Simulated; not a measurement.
Method: DFT PBE, scalar-relativistic, plane waves, PAW. Settings: cutoff 420 eV, Γ-centred meshes spaced at most about 0.3 Å⁻¹, and about 0.25 Å⁻¹ or finer for metals (2π included), Gaussian smearing. No spin polarisation.

All energies are static (0 K, no zero-point motion).

Task: Which of these relaxed structures of In₄S₃ is the lowest in energy?
A.

```cif
data_structure
_symmetry_space_group_name_H-M 'R3m:H'
_symmetry_Int_Tables_number 160
_cell_length_a 3.9659
_cell_length_b 3.9659
_cell_length_c 38.5941
_cell_angle_alpha 90.000
_cell_angle_beta 90.000
_cell_angle_gamma 120.000
_cell_volume 525.70
loop_
_atom_site_label
_atom_site_type_symbol
_atom_site_symmetry_multiplicity
_atom_site_Wyckoff_symbol
_atom_site_fract_x
_atom_site_fract_y
_atom_site_fract_z
_atom_site_occupancy
In1 In 3 a 0.00000 0.00000 0.14242 1
In2 In 3 a 0.66667 0.33333 0.20037 1
In3 In 3 a 0.66667 0.33333 0.05105 1
In4 In 3 a 0.00000 0.00000 0.28780 1
S1 S 3 a 0.33333 0.66667 0.10412 1
S2 S 3 a 0.33333 0.66667 0.24361 1
S3 S 3 a 0.66667 0.33333 0.32256 1
```

B.

```cif
data_structure
_symmetry_space_group_name_H-M 'P-3m1'
_symmetry_Int_Tables_number 164
_cell_length_a 3.9263
_cell_length_b 3.9263
_cell_length_c 16.3504
_cell_angle_alpha 90.000
_cell_angle_beta 90.000
_cell_angle_gamma 120.000
_cell_volume 218.28
loop_
_atom_site_label
_atom_site_type_symbol
_atom_site_symmetry_multiplicity
_atom_site_Wyckoff_symbol
_atom_site_fract_x
_atom_site_fract_y
_atom_site_fract_z
_atom_site_occupancy
In1 In 2 c 0.00000 0.00000 0.91346 1
In2 In 2 d 0.66667 0.33333 0.39287 1
S1 S 2 d 0.66667 0.33333 0.84139 1
S2 S 1 b 0.00000 0.00000 0.50000 1
```

C.

```cif
data_structure
_symmetry_space_group_name_H-M 'Cmmm'
_symmetry_Int_Tables_number 65
_cell_length_a 7.7963
_cell_length_b 12.3959
_cell_length_c 3.8743
_cell_angle_alpha 90.000
_cell_angle_beta 90.000
_cell_angle_gamma 90.000
_cell_volume 374.42
loop_
_atom_site_label
_atom_site_type_symbol
_atom_site_symmetry_multiplicity
_atom_site_Wyckoff_symbol
_atom_site_fract_x
_atom_site_fract_y
_atom_site_fract_z
_atom_site_occupancy
In1 In 4 h 0.71861 0.00000 0.50000 1
In2 In 4 i 0.50000 0.27650 0.00000 1
S1 S 4 f 0.25000 0.75000 0.50000 1
S2 S 2 a 0.00000 0.00000 0.00000 1
```

Result: B. The next of these, A, lies 26 meV/atom higher. Forms: B P-3m1; A R3m; C Cmmm. Counting S atoms around In (those within 1.25 times the shortest such distance or 1.15 times the sum of covalent radii; the shortest distance is added where it is long for a bond; a slash parts the counts of unlike sites): B has In 3; A has In 3/6/6 from 3.1 Å; C has In 4 from 2.9 Å/5. Origin: A, invented, then shaken at random and relaxed again; B and C, invented. The lowest form computed isn't among them: it has space group P-6m2 (No. 187), 31.0 Å³/atom and lies 4 meV/atom below the best shown.

For metals, differences of a few meV/atom aren't resolved. Weakly bound directions are ill-defined at this level, which has no dispersion term (P-3m1), and this can change margins and order among such cells. Cells relaxed within their symmetry can be saddle points. Some types were kept out of the candidates beforehand, so the set may lack a known form.
